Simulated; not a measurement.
All numbers below come from DFT PBE, scalar-relativistic, plane waves, PAW. All cells share a 420 eV cutoff and Γ-centred k meshes spaced at most about 0.3 Å⁻¹ (about 0.25 or finer for metals, 2π included). No spin polarisation in the final relaxations.

Temperature and zero-point effects are left out. All come from trial cells, and lower structures may exist.

Task: These unrelaxed guesses for Al2InSb3 are each relaxed within their symmetry. Order them by the energy at which they end, lowest first.
A.

```
Al In Sb
1.0
     5.43765    0.00000    0.00000
     0.00000    5.79799    0.00000
     0.00000    0.00000    9.32734
Al In Sb
4 2 6
Cartesian
  0.0000 0.0000 0.0000
  0.0000 0.0000 6.2182
  2.7188 2.8990 0.0000
  2.7188 2.8990 3.1091
  0.0000 0.0000 3.1091
  2.7188 2.8990 6.2182
  2.7188 0.0000 2.5961
  2.7188 0.0000 5.7052
  2.7188 0.0000 8.8143
  0.0000 2.8990 0.5130
  0.0000 2.8990 3.6221
  0.0000 2.8990 6.7312
```

B.

```
Al In Sb
1.0
     2.89425    0.00000    0.00000
     0.00000    5.57037    0.00000
     0.00000    0.00000    9.12002
Al In Sb
2 1 3
Direct
  0.00000 0.00000 0.33333
  0.00000 0.00000 0.66667
  0.00000 0.00000 0.00000
  0.00000 0.50000 0.25000
  0.00000 0.50000 0.58333
  0.00000 0.50000 0.91667
```

C.

```
Al In Sb
1.0
     4.10774    0.00000    0.00000
    -2.05387    3.55741    0.00000
     0.00000    0.00000   10.06188
Al In Sb
2 1 3
Direct
  0.33333 0.66667 0.41667
  0.66667 0.33333 0.08333
  0.00000 0.00000 0.75000
  0.00000 0.00000 0.00000
  0.33333 0.66667 0.66667
  0.66667 0.33333 0.33333
```

Result: C (ends in P3m1, 0 meV/atom), A (ends in Pmmn, 185 meV/atom), B (ends in Pmm2, 0.33 eV/atom).

Spin–orbit coupling, which can matter for Sb, is left out. Cells relaxed within their symmetry can be saddle points. Some types were kept out of the candidates beforehand, so the set may lack a known form.

Timing: 3 of the runs behind this (PBE cell relaxation; inputs of 6 to 12 atoms) needed 8.3 to 76 min of wall time each, on one thread of Intel Xeon at 2.5 GHz (Skylake/Cascade Lake). Launch command: `dft run input.yaml --threads 1 --pin off --max-ram 2560MiB --backend cpu --events-out ev --progress --plain --runs-dir out`. The hosts were shared, so the times are rough. The program was a development build.
